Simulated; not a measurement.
# TlBiSe2: the cell at several levels of theory, part 3 of 3

The system is TlBiSe2 as one 4-atom ordering (R-3m) on the rocksalt lattice, a generated structure that needn't be the ground state.

Plane waves. Earlier steps stand in the parts before.

## (4) PBEsol: cell and atoms

It starts from the cell of step 2.

File input.yaml:

```yaml
crystal:
  lattice:
    - [2.1588463122, 1.2464104995, 7.6370593316]
    - [-2.1588463122, 1.2464104995, 7.6370593316]
    - [0.0, -2.492820999, 7.6370593316]
  atoms:
    - { symbol: Tl, position: [1.0, 0.0, 0.0] }
    - { symbol: Bi, position: [0.5, 0.5, 0.5] }
    - { symbol: Se, position: [0.2387914248, 0.2387914248, 0.2387914248] }
    - { symbol: Se, position: [0.7612085752, 0.7612085752, 0.7612085752] }
kpoints:
  mp_grid: { grid: [6, 6, 6] }
hamiltonian:
  xc: pbesol
scf:
  occupations: { method: fermi_dirac, width: 0.02 }
relax:
  f_tol: 0.005
  cell: {}
```

The run is started by

```console
$ dft run input.yaml --threads 2 --pin off --max-ram 2211MiB --backend cpu --events-out ev --progress --plain --runs-dir out
```

Standard output:

```text
Warning: RAYON_NUM_THREADS=2 ignored (pool sized by the plan → 2); use --threads N
basis.fft_grid_basis auto: the FFT boxes are laid along the combinations [[1, 0, -1], [0, 1, -1], [0, 0, 1]] of the cell's own vectors, 4.318, 4.318 and 8.034 Å long. The dense box has 30×30×54 points. Along the cell's own vectors, as sized, it would have 54×54×54, 3.24 times as many. Of the 12 symmetry operations that the crystal satisfies within crystal.symmetry.tolerance (time reversal apart; of a slab, those that keep its plane) the dense box along the cell's own vectors carries 12, and the one as laid loses 8 of those. basis.fft_grid_basis: typed keeps the cell's own vectors: state it where this run's energies or levels are differenced outside the engine with another run's, or held beside a run that keeps those vectors.
Engine: dft, aarch64-unknown-linux-gnu
Pseudopotentials: kind: paw
Pseudopotential: Tl, paw, valence charge 13, recommended cutoff 420 eV (normal), Tl.paw
Pseudopotential: Bi, paw, valence charge 15, recommended cutoff 420 eV (normal), Bi.paw
Pseudopotential: Se, paw, valence charge 16, recommended cutoff 420 eV (normal), Se.paw
Functional definition: PBEsol
  exchange = pbesol_x
  correlation = pbesol_c
Crystal: 4 atoms, lattice volume = 123.299 Å³
Basis set: ecut = 420 eV, 2419 PW (Γ), FFT grids on a1−a3, a2−a3, a3, exchange–correlation on 60×60×108 points (8 copies of the dense FFT grid, shifted against one another)
Bands: 36, of which v1, the nominal top of the filled ones, is band 30 counted from 1 (29 counted from 0)
Symmetry: 12 space group operations
Space group: R-3m (ITA 166), of the structure as read, at distance tolerance 5.0e-5 Å
k-points: 32 of 216
Non-local potential: Tl, projectors of the file, l = 0: 2, l = 1: 2, l = 2: 2, l = 3: 1
Non-local potential: Bi, projectors of the file, l = 0: 2, l = 1: 2, l = 2: 2, l = 3: 2
Non-local potential: Se, projectors of the file, l = 0: 2, l = 1: 2, l = 2: 3, l = 3: 1
PAW form: soft (Blöchl's): semilocal exchange-correlation on the pseudo side does not see the compensation charge
PAW frozen core: Tl, regenerated for the run's functional, and the local potential with it (the file was generated under x = pbe(κ = 0.804, μ = 0.2195149727645171), c = pbe(β = 0.06672455060314922))
PAW frozen core: Bi, regenerated for the run's functional, and the local potential with it (the file was generated under x = pbe(κ = 0.804, μ = 0.2195149727645171), c = pbe(β = 0.06672455060314922))
PAW frozen core: Se, regenerated for the run's functional, and the local potential with it (the file was generated under x = pbe(κ = 0.804, μ = 0.2195149727645171), c = pbe(β = 0.06672455060314922))
PAW one-centre angular grid: Tl, 590 points (default); XC on 64 Gauss nodes
PAW one-centre angular grid: Bi, 590 points (default); XC on 64 Gauss nodes
PAW one-centre angular grid: Se, 590 points (default); XC on 64 Gauss nodes
Initial density: superposition of atomic densities (neutral atoms: chi_scale 0, normalization atom), corrected by the library's trained network
Initial wavefunctions: pseudopotential atomic-orbital guess
Functional: x = pbesol(κ = 0.804, μ = 0.12345679012345678), c = pbesol(β = 0.046)
SCF iter   1: F=—  HF=-34387.723522 eV  |F-HF|=—  |Δ(HF+E_count)|=         —  Δρ=2.90e-3  dr2=2.00e-2  ethr=1.77e-3  ⟨swp⟩=7.8  Hψ=4828  notcnv=0
preconditioner: auto → Resta (q_TF=auto, 2.420 Å⁻¹)  ε∞=4.1  [insulator: Δε(μ)=0.129 eV  Ē_g=10.448 eV  σ=0.020 eV  W_gap=0.92  n_scr=28 (ndim 8)  ℏωp=18.3 eV  f_vac=0.041  D(μ)=0.03/eV (n_scr^D=0)  ε∞_Penn≈4.1]
SCF iter   2: F=—  HF=-34387.716362 eV  |F-HF|=—  |Δ(HF+E_count)|=   7.16e-3  Δρ=1.06e-3  dr2=1.81e-3  ethr=3.33e-5  ⟨swp⟩=2.6  Hψ=2264  notcnv=0  defer=47
SCF iter   3: F=—  HF=-34387.715982 eV  |F-HF|=—  |Δ(HF+E_count)|=   3.80e-4  Δρ=4.31e-4  dr2=2.74e-4  ethr=3.02e-6  ⟨swp⟩=2.2  Hψ=1745  notcnv=0  defer=47
SCF iter   4: F=—  HF=-34387.715992 eV  |F-HF|=—  |Δ(HF+E_count)|=   1.02e-5  Δρ=1.45e-4  dr2=2.23e-5  ethr=4.57e-7  ⟨swp⟩=2.0  Hψ=1294  notcnv=0  defer=47
SCF iter   5: F=—  HF=-34387.716006 eV  |F-HF|=—  |Δ(HF+E_count)|=   1.38e-5  Δρ=2.26e-5  dr2=7.99e-7  ethr=3.72e-8  ⟨swp⟩=2.0  Hψ=1336  notcnv=0  defer=47
SCF iter   6: F=-34387.716007 eV  HF=-34387.716007 eV  |F-HF|=1.77e-8  |Δ(HF+E_count)|=   7.27e-7  Δρ=6.66e-6  dr2=6.20e-8  ethr=1.67e-10  ⟨swp⟩=5.0  Hψ=4726  notcnv=0
SCF 1 converged in 6 iterations: F = -34387.716007 eV  dr2 = 6.20e-8
relax step   1: F+E_penalty+E_count = -34387.71600660 eV  Δ(F+E_penalty+E_count) = +0.000e0 eV  max|allowed force component| = 5.092e-2 eV/Å  Δτ_max = 0.0000 Å  P = -2.584 GPa  Ω = 123.299 Å³  (6 SCF iters, dr2 threshold 1.00e-7 eV, accepted)
Crystal: 4 atoms, lattice volume = 114.376 Å³
Basis set: ecut = 420 eV, 2209 PW (Γ), FFT grids on a1−a3, a2−a3, a3, exchange–correlation on 60×60×108 points (8 copies of the dense FFT grid, shifted against one another)
Initial density: handed on by an earlier stage of this run
Initial wavefunctions: those handed on with the density
iter 1 solved again at ethr=6.21e-5 eV; its pass at ethr=3.10e-3 eV (dr2=3.72e-2 eV) is discarded
SCF iter   1: F=—  HF=-34387.770805 eV  |F-HF|=—  |Δ(HF+E_count)|=         —  Δρ=2.43e-3  dr2=3.68e-2  ethr=6.21e-5  ⟨swp⟩=2.3  Hψ=5855  notcnv=0
preconditioner: auto → Kerker (q_TF=auto, 2.450 Å⁻¹)  [metal: Δε(μ)=0.033 eV  Ē_g=10.804 eV  σ=0.020 eV  W_gap=0.39  n_scr=28 (ndim 8)  ℏωp=19.0 eV  f_vac=0.024  D(μ)=0.20/eV (n_scr^D=0)]
SCF iter   2: F=—  HF=-34387.766408 eV  |F-HF|=—  |Δ(HF+E_count)|=   4.40e-3  Δρ=1.62e-3  dr2=2.05e-2  ethr=6.13e-5  ⟨swp⟩=2.0  Hψ=1342  notcnv=0
SCF iter   3: F=—  HF=-34387.761903 eV  |F-HF|=—  |Δ(HF+E_count)|=   4.50e-3  Δρ=4.92e-4  dr2=1.80e-3  ethr=3.42e-5  ⟨swp⟩=2.7  Hψ=1551  notcnv=0
SCF iter   4: F=—  HF=-34387.761538 eV  |F-HF|=—  |Δ(HF+E_count)|=   3.65e-4  Δρ=2.90e-4  dr2=2.77e-4  ethr=3.00e-6  ⟨swp⟩=2.0  Hψ=2216  notcnv=0
SCF iter   5: F=—  HF=-34387.761458 eV  |F-HF|=—  |Δ(HF+E_count)|=   8.00e-5  Δρ=1.40e-4  dr2=4.07e-5  ethr=4.62e-7  ⟨swp⟩=2.0  Hψ=2112  notcnv=0
SCF iter   6: F=—  HF=-34387.761463 eV  |F-HF|=—  |Δ(HF+E_count)|=   5.63e-6  Δρ=4.66e-5  dr2=5.68e-6  ethr=6.78e-8  ⟨swp⟩=2.0  Hψ=1376  notcnv=0
SCF iter   7: F=—  HF=-34387.761465 eV  |F-HF|=—  |Δ(HF+E_count)|=   1.73e-6  Δρ=1.89e-5  dr2=8.85e-7  ethr=9.46e-9  ⟨swp⟩=2.0  Hψ=1377  notcnv=0
SCF iter   8: F=-34387.761466 eV  HF=-34387.761466 eV  |F-HF|=1.89e-8  |Δ(HF+E_count)|=   3.48e-7  Δρ=4.79e-6  dr2=4.57e-8  ethr=6.67e-10  ⟨swp⟩=4.0  Hψ=3653  notcnv=0
SCF 2 converged in 8 iterations: F = -34387.761466 eV  dr2 = 4.57e-8
relax step   2: F+E_penalty+E_count = -34387.76146555 eV  Δ(F+E_penalty+E_count) = -4.546e-2 eV  max|allowed force component| = 3.901e-1 eV/Å  Δτ_max = 0.0130 Å  P = +1.106 GPa  Ω = 114.376 Å³  energy of the carried Pulay correction = +1.331e-3 eV  (8 SCF iters, dr2 threshold 4.00e-7 eV, accepted)
Crystal: 4 atoms, lattice volume = 114.762 Å³
Basis set: ecut = 420 eV, 2221 PW (Γ), FFT grids on a1−a3, a2−a3, a3, exchange–correlation on 60×60×108 points (8 copies of the dense FFT grid, shifted against one another)
iter 1 solved again at ethr=3.18e-5 eV; its pass at ethr=3.10e-3 eV (dr2=1.91e-2 eV) is discarded
SCF iter   1: F=—  HF=-34387.791655 eV  |F-HF|=—  |Δ(HF+E_count)|=         —  Δρ=4.16e-3  dr2=2.02e-2  ethr=3.18e-5  ⟨swp⟩=1.6  Hψ=4932  notcnv=0
preconditioner: auto → Resta (q_TF=auto, 2.449 Å⁻¹)  ε∞=4.2  [insulator: Δε(μ)=0.081 eV  Ē_g=10.691 eV  σ=0.020 eV  W_gap=0.76  n_scr=28 (ndim 8)  ℏωp=19.0 eV  f_vac=0.025  D(μ)=0.12/eV (n_scr^D=0)  ε∞_Penn≈4.2]
SCF iter   2: F=—  HF=-34387.785480 eV  |F-HF|=—  |Δ(HF+E_count)|=   6.17e-3  Δρ=1.72e-3  dr2=2.40e-3  ethr=3.18e-5  ⟨swp⟩=2.1  Hψ=1528  notcnv=0
SCF iter   3: F=—  HF=-34387.784697 eV  |F-HF|=—  |Δ(HF+E_count)|=   7.84e-4  Δρ=2.93e-4  dr2=1.08e-4  ethr=4.00e-6  ⟨swp⟩=2.0  Hψ=2303  notcnv=0
SCF iter   4: F=—  HF=-34387.784766 eV  |F-HF|=—  |Δ(HF+E_count)|=   6.86e-5  Δρ=1.15e-4  dr2=1.55e-5  ethr=1.79e-7  ⟨swp⟩=2.0  Hψ=2266  notcnv=0
SCF iter   5: F=—  HF=-34387.784769 eV  |F-HF|=—  |Δ(HF+E_count)|=   3.70e-6  Δρ=4.25e-5  dr2=2.04e-6  ethr=2.58e-8  ⟨swp⟩=2.0  Hψ=2113  notcnv=0
SCF iter   6: F=-34387.784769 eV  HF=-34387.784769 eV  |F-HF|=5.21e-8  |Δ(HF+E_count)|=   7.93e-8  Δρ=9.18e-6  dr2=1.75e-7  ethr=6.67e-10  ⟨swp⟩=4.9  Hψ=4222  notcnv=0
SCF 3 converged in 6 iterations: F = -34387.784769 eV  dr2 = 1.75e-7
relax step   3: F+E_penalty+E_count = -34387.78476917 eV  Δ(F+E_penalty+E_count) = -2.330e-2 eV  max|allowed force component| = 6.539e-2 eV/Å  Δτ_max = 0.0706 Å  P = -0.036 GPa  Ω = 114.762 Å³  energy of the carried Pulay correction = +1.270e-3 eV  (6 SCF iters, dr2 threshold 4.00e-7 eV, accepted)
Crystal: 4 atoms, lattice volume = 114.623 Å³
iter 1 solved again at ethr=3.96e-7 eV; its pass at ethr=3.10e-3 eV (dr2=2.38e-4 eV) is discarded
SCF iter   1: F=—  HF=-34387.786713 eV  |F-HF|=—  |Δ(HF+E_count)|=         —  Δρ=3.04e-4  dr2=1.85e-4  ethr=3.96e-7  ⟨swp⟩=3.8  Hψ=6383  notcnv=0
preconditioner: auto → Resta (q_TF=auto, 2.449 Å⁻¹)  ε∞=4.1  [insulator: Δε(μ)=0.060 eV  Ē_g=10.709 eV  σ=0.020 eV  W_gap=0.64  n_scr=28 (ndim 8)  ℏωp=19.0 eV  f_vac=0.025  D(μ)=0.14/eV (n_scr^D=0)  ε∞_Penn≈4.1]
SCF iter   2: F=—  HF=-34387.786669 eV  |F-HF|=—  |Δ(HF+E_count)|=   4.39e-5  Δρ=1.33e-4  dr2=2.47e-5  ethr=3.08e-7  ⟨swp⟩=2.0  Hψ=1311  notcnv=0
SCF iter   3: F=—  HF=-34387.786664 eV  |F-HF|=—  |Δ(HF+E_count)|=   4.96e-6  Δρ=3.73e-5  dr2=2.44e-6  ethr=4.12e-8  ⟨swp⟩=2.0  Hψ=1927  notcnv=0
SCF iter   4: F=-34387.786664 eV  HF=-34387.786664 eV  |F-HF|=1.49e-7  |Δ(HF+E_count)|=   3.51e-7  Δρ=1.14e-5  dr2=2.37e-7  ethr=6.67e-10  ⟨swp⟩=5.0  Hψ=4550  notcnv=0
SCF 4 converged in 4 iterations: F = -34387.786664 eV  dr2 = 2.37e-7
relax step   4: F+E_penalty+E_count = -34387.78666433 eV  Δ(F+E_penalty+E_count) = -1.895e-3 eV  max|allowed force component| = 2.128e-2 eV/Å  Δτ_max = 0.0049 Å  P = +0.088 GPa  Ω = 114.623 Å³  energy of the carried Pulay correction = +1.292e-3 eV  (4 SCF iters, dr2 threshold 4.00e-7 eV, accepted)
Crystal: 4 atoms, lattice volume = 114.950 Å³
Basis set: ecut = 420 eV, 2227 PW (Γ), FFT grids on a1−a3, a2−a3, a3, exchange–correlation on 60×60×108 points (8 copies of the dense FFT grid, shifted against one another)
iter 1 solved again at ethr=2.15e-7 eV; its pass at ethr=3.10e-3 eV (dr2=1.29e-4 eV) is discarded
SCF iter   1: F=—  HF=-34387.787930 eV  |F-HF|=—  |Δ(HF+E_count)|=         —  Δρ=3.16e-4  dr2=1.41e-4  ethr=2.15e-7  ⟨swp⟩=3.0  Hψ=7095  notcnv=0
preconditioner: auto → Resta (q_TF=auto, 2.448 Å⁻¹)  ε∞=4.1  [insulator: Δε(μ)=0.078 eV  Ē_g=10.698 eV  σ=0.020 eV  W_gap=0.75  n_scr=28 (ndim 8)  ℏωp=19.0 eV  f_vac=0.026  D(μ)=0.10/eV (n_scr^D=0)  ε∞_Penn≈4.1]
SCF iter   2: F=—  HF=-34387.787905 eV  |F-HF|=—  |Δ(HF+E_count)|=   2.48e-5  Δρ=1.69e-4  dr2=3.98e-5  ethr=2.15e-7  ⟨swp⟩=2.0  Hψ=1265  notcnv=0
SCF iter   3: F=—  HF=-34387.787897 eV  |F-HF|=—  |Δ(HF+E_count)|=   8.22e-6  Δρ=4.41e-5  dr2=3.77e-6  ethr=6.63e-8  ⟨swp⟩=2.0  Hψ=1632  notcnv=0
SCF iter   4: F=—  HF=-34387.787897 eV  |F-HF|=—  |Δ(HF+E_count)|=   4.90e-7  Δρ=1.31e-5  dr2=3.08e-7  ethr=6.28e-9  ⟨swp⟩=2.0  Hψ=2113  notcnv=0
SCF iter   5: F=-34387.787897 eV  HF=-34387.787897 eV  |F-HF|=3.86e-9  |Δ(HF+E_count)|=   1.11e-7  Δρ=5.20e-6  dr2=3.57e-8  ethr=2.05e-10  ⟨swp⟩=4.3  Hψ=4188  notcnv=0
SCF 5 converged in 5 iterations: F = -34387.787897 eV  dr2 = 3.57e-8
relax step   5: F+E_penalty+E_count = -34387.78789701 eV  Δ(F+E_penalty+E_count) = -1.233e-3 eV  max|allowed force component| = 7.544e-3 eV/Å  Δτ_max = 0.0042 Å  P = -0.016 GPa  Ω = 114.950 Å³  energy of the carried Pulay correction = +1.240e-3 eV  (5 SCF iters, dr2 threshold 1.23e-7 eV, accepted)
Crystal: 4 atoms, lattice volume = 114.827 Å³
iter 1 solved again at ethr=3.92e-8 eV; its pass at ethr=3.10e-3 eV (dr2=2.35e-5 eV) is discarded
SCF iter   1: F=—  HF=-34387.787950 eV  |F-HF|=—  |Δ(HF+E_count)|=         —  Δρ=1.47e-4  dr2=2.00e-5  ethr=3.92e-8  ⟨swp⟩=2.8  Hψ=5582  notcnv=0
preconditioner: auto → Resta (q_TF=auto, 2.449 Å⁻¹)  ε∞=4.1  [insulator: Δε(μ)=0.091 eV  Ē_g=10.700 eV  σ=0.020 eV  W_gap=0.81  n_scr=28 (ndim 8)  ℏωp=19.0 eV  f_vac=0.026  D(μ)=0.08/eV (n_scr^D=0)  ε∞_Penn≈4.1]
SCF iter   2: F=—  HF=-34387.787944 eV  |F-HF|=—  |Δ(HF+E_count)|=   5.93e-6  Δρ=6.24e-5  dr2=3.82e-6  ethr=3.34e-8  ⟨swp⟩=2.2  Hψ=1446  notcnv=0
SCF iter   3: F=—  HF=-34387.787939 eV  |F-HF|=—  |Δ(HF+E_count)|=   5.24e-6  Δρ=1.07e-5  dr2=1.65e-7  ethr=6.37e-9  ⟨swp⟩=2.0  Hψ=2112  notcnv=0
SCF iter   4: F=—  HF=-34387.787939 eV  |F-HF|=—  |Δ(HF+E_count)|=   1.92e-8  Δρ=5.03e-6  dr2=2.74e-8  ethr=2.74e-10  ⟨swp⟩=2.0  Hψ=2113  notcnv=0
SCF iter   5: F=—  HF=-34387.787939 eV  |F-HF|=—  |Δ(HF+E_count)|=   8.76e-9  Δρ=1.86e-6  dr2=4.91e-9  ethr=4.56e-11  ⟨swp⟩=2.0  Hψ=2112  notcnv=0
SCF iter   6: F=-34387.787939 eV  HF=-34387.787939 eV  |F-HF|=8.73e-11  |Δ(HF+E_count)|=   1.62e-9  Δρ=3.79e-7  dr2=2.75e-10  ethr=5.93e-12  ⟨swp⟩=4.1  Hψ=3679  notcnv=0
SCF 6 converged in 6 iterations: F = -34387.787939 eV  dr2 = 2.75e-10
relax step   6: F+E_penalty+E_count = -34387.78793911 eV  Δ(F+E_penalty+E_count) = -4.210e-5 eV  max|allowed force component| = 4.333e-6 eV/Å  Δτ_max = 0.0023 Å  P = +0.011 GPa  Ω = 114.827 Å³  energy of the carried Pulay correction = +1.259e-3 eV  (6 SCF iters, dr2 threshold 3.56e-9 eV, accepted)
Initial wavefunctions: pseudopotential atomic-orbital guess (no wavefunctions were taken with the density)
iter 1 solved again at ethr=1.62e-7 eV; its pass at ethr=3.10e-3 eV (dr2=9.75e-5 eV) is discarded
SCF iter   1: F=—  HF=-34387.786701 eV  |F-HF|=—  |Δ(HF+E_count)|=         —  Δρ=7.82e-5  dr2=1.27e-6  ethr=1.62e-7  ⟨swp⟩=3.9  Hψ=8010  notcnv=0
preconditioner: auto → Resta (q_TF=auto, 2.449 Å⁻¹)  ε∞=4.1  [insulator: Δε(μ)=0.090 eV  Ē_g=10.700 eV  σ=0.020 eV  W_gap=0.81  n_scr=28 (ndim 8)  ℏωp=19.0 eV  f_vac=0.026  D(μ)=0.08/eV (n_scr^D=0)  ε∞_Penn≈4.1]
SCF iter   2: F=—  HF=-34387.786703 eV  |F-HF|=—  |Δ(HF+E_count)|=   1.84e-6  Δρ=4.01e-5  dr2=3.19e-7  ethr=2.11e-9  ⟨swp⟩=2.0  Hψ=2095  notcnv=0
SCF iter   3: F=—  HF=-34387.786703 eV  |F-HF|=—  |Δ(HF+E_count)|=   3.10e-7  Δρ=1.06e-5  dr2=2.66e-8  ethr=5.32e-10  ⟨swp⟩=2.0  Hψ=1562  notcnv=0
SCF iter   4: F=—  HF=-34387.786703 eV  |F-HF|=—  |Δ(HF+E_count)|=   2.17e-8  Δρ=1.51e-6  dr2=1.01e-9  ethr=4.43e-11  ⟨swp⟩=2.0  Hψ=2111  notcnv=0
SCF iter   5: F=-34387.786703 eV  HF=-34387.786703 eV  |F-HF|=1.46e-11  |Δ(HF+E_count)|=  2.18e-11  Δρ=2.15e-7  dr2=2.47e-11  ethr=1.00e-12  ⟨swp⟩=3.8  Hψ=5359  notcnv=0
SCF 7 converged in 5 iterations: F = -34387.786703 eV  dr2 = 2.47e-11
relax step   7: F+E_penalty+E_count = -34387.78670303 eV  Δ(F+E_penalty+E_count) = +1.236e-3 eV  max|allowed force component| = 1.604e-5 eV/Å  Δτ_max = 0.0000 Å  P = +0.009 GPa  Ω = 114.827 Å³  stress off target by 9.55e-3 GPa  SCF on the basis re-selected at this cell (its energy is not comparable with the rows above)  (5 SCF iters)
basis re-selected at this cell: Δ(F+E_penalty+E_count) = +1.236e-3 eV, ΔP = -0.002 GPa vs the last step (what re-selecting the basis moved, of the pressure what is left beyond the Pulay correction that the steps carried, after the strain that the cell walked since its last selection, with what the two solves' SCF thresholds leave and, on support functions, any second-order correction that the steps lacked; it is no measure of the basis error at this ecutwfc). This SCF's stress stands 9.55e-3 GPa from its target on what of the cell is left free (relax.cell.stress_tol is 5.00e-2 GPa) and its largest allowed force component is 1.60e-5 eV/Å (relax.f_tol is 5.00e-3 eV/Å): within both
SCF converged after 5 iterations
Free energy (F): -34387.786703 eV
Harris-Foulkes:  -34387.786703 eV  (|F-HF|=1.46e-11)
Internal energy: -34387.786585 eV  (E = F + TS)
E sigma→0 (E₀):  -34387.786644 eV
Entropy (-TS):   -0.000118 eV (-0.029 meV/atom)
Fermi energy:    8.869367 eV
--- Per-component energies (eV) ---
  E_band       = -871.399150
  E_kinetic    = 870.845497
  E_local      = -7474.656516  (includes V_loc(G=0)·N_el)
  E_nonlocal   = -301.659337
  E_hartree    = 3320.249661
  E_xc         = -586.945913
  E_vxc        = -483.690393  (∫ρ·V_xc dr)
  E_paw        = -24260.728606  (= ΣΔE_a)
  E_vpaw       = -122.736395  (= ΣTr[D̂ρ^β])
  E_aug_tail   = -0.001653  (compensation charges beyond the density's cutoff)
  E_ewald      = -5957.034636
  E_core_change = 2.144918  (= ΣΔE_core)
  E_smearing   = -0.000118  (= −TS)
  E_closure    = 0.000000  (closes the sum)
  Σ components = -34387.786703   (vs F -34387.786703, Δ=0.00e0)
--- Forces (eV/Å), atoms counted from 1 ---
  atom   1  Tl     0.00000000     0.00000000     0.00000000
  atom   2  Bi    -0.00000000     0.00000000     0.00000000
  atom   3  Se    -0.00000000    -0.00000000     0.00001604
  atom   4  Se     0.00000000     0.00000000    -0.00001604
  max |Σ_I F_I| component: 2.89e-19 eV/Å
--- Stress (GPa, compression-positive) ---
        0.008603       0.000000      -0.000000
        0.000000       0.008603      -0.000000
        0.000000      -0.000000       0.009547
  P = ⅓ Tr σ = 0.0089 GPa (0.089 kbar)
--- Relaxed structure (6 steps of the walk, 6 accepted, 1 SCFs on fresh bases) ---
  F+E_penalty+E_count = -34387.78670303 eV   max|allowed force component| = 1.604e-5 eV/Å   (the final SCF, on the basis selected at the relaxed cell)
  cell:  # Å, volume = 114.8272 Å³
    - [2.1202785569632914, 1.2241433956197474, 7.3734115152107655]
    - [-2.1202785569632914, 1.2241433956197474, 7.3734115152107655]
    - [-1.93459209949208e-33, -2.4482867912394957, 7.3734115152107655]
  atoms:
    - { symbol: Tl, position: [1.0, 0.0, 0.0] }
    - { symbol: Bi, position: [0.5, 0.5, 0.49999999999999994] }
    - { symbol: Se, position: [0.24101287984207842, 0.24101287984207842, 0.2410128798420784] }
    - { symbol: Se, position: [0.7589871201579216, 0.7589871201579216, 0.7589871201579216] }
```

Run time: 24 s. Hardware: 2 threads of Arm Neoverse V1, shared host; peak memory 0.48 GiB.

The steps:

| step | energy change (meV/atom) | largest force (eV/Å) | pressure (GPa) | volume (Å³/atom) |
| --- | --- | --- | --- | --- |
| 1 | 0.0 | 0.0509 | -2.58 | 30.825 |
| 2 | -11.4 | 0.3901 | 1.11 | 28.594 |
| 3 | -17.2 | 0.0654 | -0.04 | 28.690 |
| 4 | -17.7 | 0.0213 | 0.09 | 28.656 |
| 5 | -18.0 | 0.0075 | -0.02 | 28.738 |
| 6 | -18.0 | 0.0000 | 0.01 | 28.707 |
| 7 | -17.7 | 0.0000 | 0.01 | 28.707 |

Step 7 solves the same cell on a plane-wave basis chosen anew, so the energy can jump there without a move.

The table lists every geometry solved, with passes on a fresh basis, whose energies don't compare exactly with the rows above.

```
                       before   after   change
                a (Å)   4.318   4.241  -1.79 %
                c (Å)  22.911  22.120  -3.45 %
     volume (Å³/atom)  30.825  28.707  -6.87 %
shortest distance (Å)   2.991   2.949  -1.39 %
          space group    R-3m    R-3m     same
```

## (5) All levels compared

The summary covers parts 1 to 3.

```
 level  a (Å)   c (Å)  volume (Å³/atom)  space group  SCF geometries
   PBE  4.318  22.911            30.825         R-3m              10
r2SCAN  4.278  22.816            30.139         R-3m               5
PBEsol  4.241  22.120            28.707         R-3m               7
```

What this shows: From the start to the first minimum the volume moved by +43.3 %. PBEsol gives the smallest cell and PBE the largest; they differ by 7.4 % in volume, a mean of 2.4 % in length. The meshes differ: PBE 8×8×8, r2SCAN 6×6×6, PBEsol 6×6×6.
